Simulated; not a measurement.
Runs of the program on MgSe. Symmetry: Pm-3m, No. 221, cubic system. The conventional cell has a = 3.448 Å, b = 3.448 Å, c = 3.448 Å, α = 90.00°, β = 90.00°, γ = 90.00°. Mg (site symmetry m-3m) is surrounded by 8 Se at 2.99 Å. Se (site symmetry m-3m) is surrounded by 8 Mg at 2.99 Å. The cell was built by a generator and needn't be a form met in nature.

```csv
task,level,spin,cell,cutoff (eV),points for each segment of the path,gap on the mesh (eV),pressure (GPa),relaxed volume (Å³/atom)
single point,PBE0,off,as given,420,-,0.99,-0.9,-
single point,PBE0,"SOC, no magnetisation",as given,420,-,0.99,-0.8,-
relaxation of cell and atoms,PBEsol0,off,relaxed,420,-,1.02,0.0,19.80
single point,B3LYP,off,as given,420,-,0.86,1.3,-
relaxation of cell and atoms,HSE06,off,relaxed,420,-,0.47,0.0,20.20
single point,HSE06,"SOC, no magnetisation",as given,420,-,0.50,-0.9,-
relaxation of cell and atoms,HSEsol,off,relaxed,420,-,0.41,0.0,(a)
band structure,HSE03,off,as given,420,4,-,-0.8,-
single point,r2SCANh,off,as given,500,-,0.66,-0.8,-
single point,PBEsol0,off,as given,420,-,0.99,-2.2,-
relaxation of cell and atoms,PBE0,off,relaxed,420,-,1.00,0.0,(b)
relaxation of cell and atoms,B3LYP,off,relaxed,420,-,0.84,0.0,20.94
```

Alike in all rows: potentials or basis built-in PAW; k mesh 4 × 4 × 4; smearing fermi-dirac 0.05 eV; the mesh is coarse, so values aren't converged.

Task: Fill in the values left out.

Result: (a) 19.83; (b) 20.22.

Caveats: all runs use coarse meshes; the PAW data sets come from PBE, with cores solved anew for the run's functional, which leaves a small shift of forces and pressure; the thresholds are loose for stress (some runs); the plane-wave basis is chosen anew once the cell has moved, so the energies of steps on either side of that aren't comparable (some runs).

A k mesh can miss the band edges, and rows without SOC leave out spin-orbit coupling on Se.

Timing: 12 timed runs behind this (inputs of 2 atoms) took 5 to 92 s of wall time each (median 28 s), on one NVIDIA H100 GPU, with 2 threads of AMD EPYC 7R13 (Zen 3). For example: r2SCANh single point, 5 s; HSE06 cell relaxation, 18 s; HSE03 band structure, 24 s; B3LYP single point, 33 s; PBE0 single point with spin-orbit coupling, 60 s; PBEsol0 cell relaxation, 92 s. The times give a sense of scale, and aren't a controlled comparison. The hosts were shared, and the program was a development build.
